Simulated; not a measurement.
# Mo2S4 sheet: levels of theory, part 2 of 2

Aim: for Mo2S4 sheet, compare levels of theory.

DFT LDA, spin-orbit coupling, plane waves, PAW, and further levels as typed in the inputs. Earlier steps stand in the parts before.

### 3 Single point: r2SCAN with spin-orbit coupling

Contents of input.yaml:

```yaml
crystal:
  lattice:
    - [3.16, 0.0, 0.0]
    - [-1.58, 2.736640276, 0.0]
    - [0.0, 0.0, 28.13]
  atoms:
    - { symbol: S, position: [0.6666666667, 0.3333333333, 0.3199431212] }
    - { symbol: Mo, position: [0.3333333333, 0.6666666667, 0.3755776751] }
    - { symbol: S, position: [0.6666666667, 0.3333333333, 0.4312122289] }
    - { symbol: S, position: [0.3333333333, 0.6666666667, 0.5687877711] }
    - { symbol: Mo, position: [0.6666666667, 0.3333333333, 0.6244223249] }
    - { symbol: S, position: [0.3333333333, 0.6666666667, 0.6800568788] }
  periodic: [true, true, false]
scf:
  occupations: { method: gaussian, width: 0.01 }
  n_extra_bands: 8
output:
  eigenvalues: true
  eigenstates:
    kpoints:
      - [0.333333, 0.333333, 0.0]
      - [0.0, 0.0, 0.0]
      - [0.133333, 0.133333, 0.0]
      - [0.15, 0.15, 0.0]
      - [0.166667, 0.166667, 0.0]
      - [0.183333, 0.183333, 0.0]
      - [0.2, 0.2, 0.0]
    top_band: c5
    e_range: [-2.5, 2.5]
kpoints:
  mp_grid: { grid: [12, 12, 1] }
hamiltonian:
  xc: r2scan
  pseudopotentials: { kind: paw_fr }
magnetization:
  noncollinear: true
  spin_orbit: true
```

Started as:

```
$ dft run input.yaml --threads 4 --pin off --max-ram 14336MiB --backend cpu --events-out ev --progress --plain --runs-dir out
```

The program printed (excerpt; [...] marks lines left out):

```text
Warning: crystal.periodic: the lattice vector that does not repeat stood 0.000° off the slab's normal, 28.130 Å along it as the deck builds it. The run solves the slab on a vector along the normal, 44.060 Å long, with every atom where it was (on the deck's vector they left 18.00 Å outside [...]
Warning: RAYON_NUM_THREADS=4 ignored (pool sized by the plan → 4); use --threads N
[...]
scf.n_extra_bands = 8 over 52 filled bands (N_el = 52.0): the run solves 60 bands
[...]
Pseudopotentials: kind: paw_fr
Pseudopotential: S, paw_fr, valence charge 6, recommended cutoff 500 eV (meta_gga), S.paw#standard-fr
Pseudopotential: Mo, paw_fr, valence charge 14, recommended cutoff 500 eV (meta_gga), Mo.paw#standard-fr
Functional definition: r2SCAN
[...]
non-collinear run that drives no moment, with spin-orbit: no starting moment large enough to seed its density (crystal.atoms[].spin), no starting occupations that ask for one, no magnetisation constraint and no magnetic field, so the semilocal B_xc is pinned to zero
[...]
SCF iter  12: F=-13551.609058 eV  HF=-13551.609058 eV  |F-HF|=2.41e-8  |Δ(HF+E_count)|=   4.04e-8  Δρ=2.49e-6  dr2=2.20e-8  dr2_τ=5.83e-10  dr2_m=0.00e0 (ungated)  ethr=1.92e-10  |M|=0.00e0 ∫|m|=0.00e0 μB  |m|>n=0.0e0 m-floor=0.0e0 τ_xc=0.0e0  ⟨swp⟩=14.9  Hψ=2527  notcnv=0
[...]
NSCF: frozen V_eff on 7 k-points
SCF converged after 12 iterations
Magnetization: |M| = 0.0000 μB,  M = (+0.0000, +0.0000, +0.0000) μB
Absolute magnetization: 0.0000 μB (∫|m|)
  site 0: m = (+0.0000, +0.0000, +0.0000) μB, |m| = 0.0000 μB  (R = 0.99 Å)
  site 1: m = (+0.0000, +0.0000, +0.0000) μB, |m| = 0.0000 μB  (R = 0.99 Å)
  site 2: m = (+0.0000, +0.0000, +0.0000) μB, |m| = 0.0000 μB  (R = 0.99 Å)
  site 3: m = (+0.0000, +0.0000, +0.0000) μB, |m| = 0.0000 μB  (R = 0.99 Å)
  site 4: m = (+0.0000, +0.0000, +0.0000) μB, |m| = 0.0000 μB  (R = 0.99 Å)
  site 5: m = (+0.0000, +0.0000, +0.0000) μB, |m| = 0.0000 μB  (R = 0.99 Å)
Free energy (F): -13551.609058 eV
[...]
E sigma→0 (E₀):  -13551.609058 eV
Fermi energy:    -5.140180 eV
[...]
--- Band table (eV; the first three rows and the last of 19) ---
[...]
  the weakly bound empty levels are not read free of the cell's end (spinor_tau)
```

Run time: 75 s. Hardware: 4 threads of Intel Xeon Platinum 8488C (Sapphire Rapids), shared host; peak memory 3.1 GiB.

### 4 Single point: HSE06, no spin, mesh 6×6×1

input.yaml: that of step 3 with these lines changed.

```diff
@@ -30,8 +30,4 @@
 kpoints:
-  mp_grid: { grid: [12, 12, 1] }
+  mp_grid: { grid: [6, 6, 1] }
 hamiltonian:
-  xc: r2scan
-  pseudopotentials: { kind: paw_fr }
-magnetization:
-  noncollinear: true
-  spin_orbit: true
+  xc: hse06
```

Started as:

```
$ dft run input.yaml --threads 4 --pin off --max-ram 14336MiB --backend cpu --events-out ev --progress --plain --runs-dir out
```

The program printed (excerpt; [...] marks lines left out):

```text
Warning: crystal.periodic: the lattice vector that does not repeat stood 0.000° off the slab's normal, 28.130 Å along it as the deck builds it. The run solves the slab on a vector along the normal, 44.060 Å long, with every atom where it was (on the deck's vector they left 18.00 Å outside [...]
Warning: RAYON_NUM_THREADS=4 ignored (pool sized by the plan → 4); use --threads N
[...]
scf.n_extra_bands = 8 over 26 filled bands (N_el = 52.0): the run solves 34 bands
[...]
Pseudopotentials: kind: paw
Pseudopotential: S, paw, valence charge 6, recommended cutoff 420 eV (normal), S.paw
Pseudopotential: Mo, paw, valence charge 14, recommended cutoff 420 eV (normal), Mo.paw
Functional definition: HSE06
[...]
Crystal: 6 atoms, lattice volume = 381.021 Å³
Basis set: ecut = 420 eV, 7383 PW (Γ)
Bands: 34, of which v1, the nominal top of the filled ones, is band 26 counted from 1 (25 counted from 0)
Symmetry: 12 space group operations
Space group: P-3m1 (ITA 164), of the structure as read, at distance tolerance 7.2e-5 Å
k-points: 7 of 36
[...]
SCF 1 stopped early in 6 iterations: F = -13525.616714 eV  dr2 = 9.20e-6
[...]
Frozen-core exchange: fock
[...]
SCF 2 stopped early in 8 iterations: F = -13531.653621 eV  dr2 = 3.99e-6
hybrid outer 1: dexx = +1.709e-2 eV, tail = 2.84e-5 eV
[...]
Frozen-core exchange: fock
[...]
SCF iter   4: F=-13531.653546 eV  HF=-13531.653546 eV  |F-HF|=1.23e-8  |Δ(HF+E_count)|=   1.53e-8  Δρ=7.99e-7  dr2=1.55e-8  ethr=1.91e-10  ⟨swp⟩=2.9  Hψ=442  notcnv=0
[...]
hybrid outer 2: dexx = +6.411e-7 eV, tail = 4.54e-8 eV, Δε = 1.56e-3 eV (about 6.46e-5 eV left of the loop's levels)
NSCF: frozen V_eff on 7 k-points
hybrid SCF converged: 2 outer / 12 inner (+6 warm-up), last move |dexx| = 6.41e-7 eV, tail = 4.54e-8 eV
Stability not checked: this state was not tested for a lower state beside it, because the functional holds exact exchange (a hybrid, or Hartree-Fock), whose exchange loop this test does not read (fock_operator; see scf.lower_state_search)
Free energy (F): -13531.653547 eV
Frozen-core exchange: fock
[...]
E sigma→0 (E₀):  -13531.653547 eV
Fermi energy:    -5.204414 eV
[...]
--- Band table (eV; the first three rows and the last of 7) ---
[...]
  the weakly bound empty levels are not read free of the cell's end (exact_exchange)
```

Wall time 2.9 min (4 threads of Intel Xeon Platinum 8488C (Sapphire Rapids), shared host); peak memory 5.6 GiB.

### 5 Summary of results

What follows sums up all 2 parts.

| step | level | k mesh | energy (eV) | gap on the mesh (eV) | time |
| --- | --- | --- | --- | --- | --- |
| 2 | LDA with spin-orbit coupling | 12×12×1 | -13171.821 | 1.60 | 50 s |
| 3 | r2SCAN with spin-orbit coupling | 12×12×1 | -13551.609 | 1.70 | 75 s |
| 4 | HSE06 | 6×6×1 | -13531.654 | 2.15 | 2.9 min |

Totals of different systems or levels have different zeros; only balanced differences at one level mean anything.

**Reading.** The rows set the runs side by side; convergence of the settings was not tested in this session.
